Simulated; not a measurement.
A trial structure of CsH was built thus: close-packed metal layers stacked ABAC, with sites between them filled layer by layer (P6_3/mmc, No. 194) (elements of the layers in order: Cs Cs Cs Cs). The dimensions are guesses.

```
Cs H
1.0
     4.86450    0.00000    0.00000
    -2.43225    4.21278    0.00000
     0.00000    0.00000   16.02940
Cs H
4 4
Direct
  0.00000 0.00000 0.00000
  0.33333 0.66667 0.25000
  0.00000 0.00000 0.50000
  0.66667 0.33333 0.75000
  0.66667 0.33333 0.12500
  0.66667 0.33333 0.37500
  0.33333 0.66667 0.62500
  0.33333 0.66667 0.87500
```

All numbers below come from DFT PBE, scalar-relativistic, plane waves, PAW. Cutoff 420 eV, Gaussian smearing, Γ-centred meshes. Cell and atoms relax on a converged mesh. The steps can't lower the symmetry of their start. No spin polarisation.

A guess keeps its type if space group and coordination stay and the shape of the cell changes little (axis ratios within about 15 %, angles within 6°); the volume may change.

Question: Does this structure survive the relaxation?

Answer: It keeps its type. The symmetry stays P6_3/mmc (No. 194). The volume per atom shrinks by 19.6 %, from 41.1 to 33.0 Å³. The shortest distance goes from 3.45 Å (Cs–H) to 3.20 Å (Cs–H). The ratio c/a of the conventional cell changes by a factor of 1.02. Counting neighbours within 15 % of an atom's shortest distance, the start has Cs 6, H 6 and the end Cs 6, H 6.

The last run used a 6×6×2 mesh (in the run's order of axes) for its 8-atom cell and Gaussian smearing of 0.02 eV. Symmetry constrained the relaxation, so the result can be a saddle point.

Wall-clock times with 8 atoms in the input, where recorded: PBE single point, 5.9 s; PBE cell relaxation (2 runs), 17 to 77 s each. They ran on one thread of Intel Xeon Platinum 8259CL (Skylake/Cascade Lake). Launch command: `dft run input.yaml --threads 1 --pin off --max-ram 2048MiB --backend cpu --events-out ev --progress --plain --runs-dir out`. This isn't a like-for-like benchmark. The hosts were shared with other jobs. The program was a development build.
